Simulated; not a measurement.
The calculation used DFT PBE, scalar-relativistic, plane waves, PAW. All cells share a 420 eV cutoff and Γ-centred k meshes spaced about 0.3 Å⁻¹ or finer (0.25 for metals, 2π included). No spin polarisation.

All energies are static (0 K, no zero-point motion).

Two relaxed structures of Lu₂ZrO₄:

A.

Space group Pbam (No. 55). a = 5.844 Å, b = 9.784 Å, c = 3.301 Å, α = 90.00°, β = 90.00°, γ = 90.00°
```tsv
atom	site	symmetry	x	y	z
Lu	4h	..m	0.4866	0.8219	0.5000
Zr	2a	..2/m	0.5000	0.5000	0.0000
O	4g	..m	0.6911	0.6940	0.0000
O	4h	..m	0.3453	0.6006	0.5000
```

B.

Space group Pmm2 (No. 25). a = 3.193 Å, b = 4.101 Å, c = 7.640 Å, α = 90.00°, β = 90.00°, γ = 90.00°
```
atom  site  symmetry       x       y       z
  Lu    1a       mm2  0.0000  0.0000  0.8252
  Lu    1d       mm2  0.5000  0.5000  0.1285
  Zr    1a       mm2  0.0000  0.0000  0.4034
   O    1a       mm2  0.0000  0.0000  0.1264
   O    1b       mm2  0.0000  0.5000  0.9124
   O    1c       mm2  0.5000  0.0000  0.6235
   O    1b       mm2  0.0000  0.5000  0.3505
```

Task: Which form is favoured at zero pressure, and by what margin per atom?

Result: A is lower, by 59 meV/atom. A has space group Pbam (No. 55), 13.5 Å³/atom and no gap on its mesh; B has space group Pmm2 (No. 25), 14.3 Å³/atom and no gap. Counting O atoms around Lu and Zr (those within 1.25 times the shortest such distance or 1.15 times the sum of covalent radii; a plus sign parts nearer from farther groups; a slash parts the counts of unlike sites), A has Lu 6, Zr 6 and B has Lu 5/4+4, Zr 3+2. The denser one is the lower, and pressure would at first widen the difference. In A, around Lu lie 6 O at 2.23–2.39 Å, 5 Lu at 3.24–3.49 Å, 1 O at 3.35 Å, 6 Zr at 3.56–3.84 Å, 1 O at 3.82 Å and 4 O at 3.98–4.03 Å; Zr has 6 O at 2.12–2.20 Å, 2 Zr at 3.30 Å, 2 O at 3.50 Å and 12 Lu at 3.56–3.84 Å; O on its first site has 1 Zr at 2.20 Å, 4 Lu at 2.39 Å and 4 O at 2.75–2.76 Å; 1 more site not described. In B, Lu on its first site is surrounded by 5 O at 2.16–2.30 Å, 2 Lu at 3.19 Å and 1 Zr at 3.22 Å; Zr is surrounded by 3 O at 2.09–2.12 Å, 2 O at 2.32 Å, 2 Zr at 3.19 Å and 5 Lu at 3.22–3.34 Å; around O on its first site lie 1 Zr at 2.12 Å, 1 Lu at 2.30 Å, 4 Lu at 2.60 Å and 4 O at 2.62–2.67 Å; 4 more sites not described. Both come from trial cells of a structure search, whose lowest cell (P-3m1, 14.6 Å³/atom) lies 56 meV/atom below the lower of the two.

Trial moments fell under 0.15 μB along the way in Pbam and Pmm2; another start might hold them. Cells relaxed within their symmetry can be saddle points. Some candidate types were left out of the draw beforehand, so a known form may be missing.

Wall-clock times with 7 to 14 atoms in the input, where recorded: PBE single point (2 runs), 63 s to 2.2 min each; PBE cell relaxation (3 runs), 2 to 14 min each. They ran on one thread of Arm Neoverse V2. Launch command: `dft run input.yaml --threads 1 --pin off --max-ram 2560MiB --backend cpu --events-out ev --progress --plain --runs-dir out`. This isn't a like-for-like benchmark. The hosts were shared with other jobs. The program was a development build.
